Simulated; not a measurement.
# Kick test of a cell of MgO

The cell was reached from a generator's guess, though it ends in a space group that the Crystallography Open Database lists for this formula.

Level of theory: DFT PBE, scalar-relativistic, plane waves, PAW. Cutoff 420 eV; k points 10×10×10 on the computed 2-atom cell (Γ-centred); Gaussian smearing, width 0.02 eV; no spin polarisation.

The cell below (2 atoms, space group Fm-3m (No. 225)) is relaxed within its symmetry.

```yaml
crystal:
  lattice:
    - [0.00000, 2.12669, 2.12669]
    - [2.12669, 0.00000, 2.12669]
    - [2.12669, 2.12669, 0.00000]
  atoms:
    - { symbol: Mg, position: [0.50000, 0.50000, 0.50000] }
    - { symbol: O, position: [0.00000, 0.00000, 0.00000] }
```

For the test a repeat of it with 8 atoms (edges 3.01, 5.21, 5.21 Å) was strained at random (σ = 1.5 % a component), the atoms were moved at random (σ = 0.10 Å), and all was relaxed again on a coarse 4×4×4 mesh (in the run’s order of axes) with 0.10 eV smearing, with no symmetry imposed.

Q: What happens?

A: It returns, within 1 meV/atom of the unmoved cell on that mesh and with the same symmetry when read at 0.1 Å. No instability shows in this cell; modes of other wave vectors, which need another repeat, aren't tested.

Wall-clock times, where recorded: PBE single point (8 atoms), 2.7 s; PBE cell relaxation (2 runs, 2 to 8 atoms), 2.7 to 60 s each. They ran on one thread of Arm Neoverse V2. Launch command: `dft run input.yaml --threads 1 --pin off --max-ram 2560MiB --backend cpu --events-out ev --progress --plain --runs-dir out`. This isn't a like-for-like benchmark. The hosts were shared, and the program was a development build.
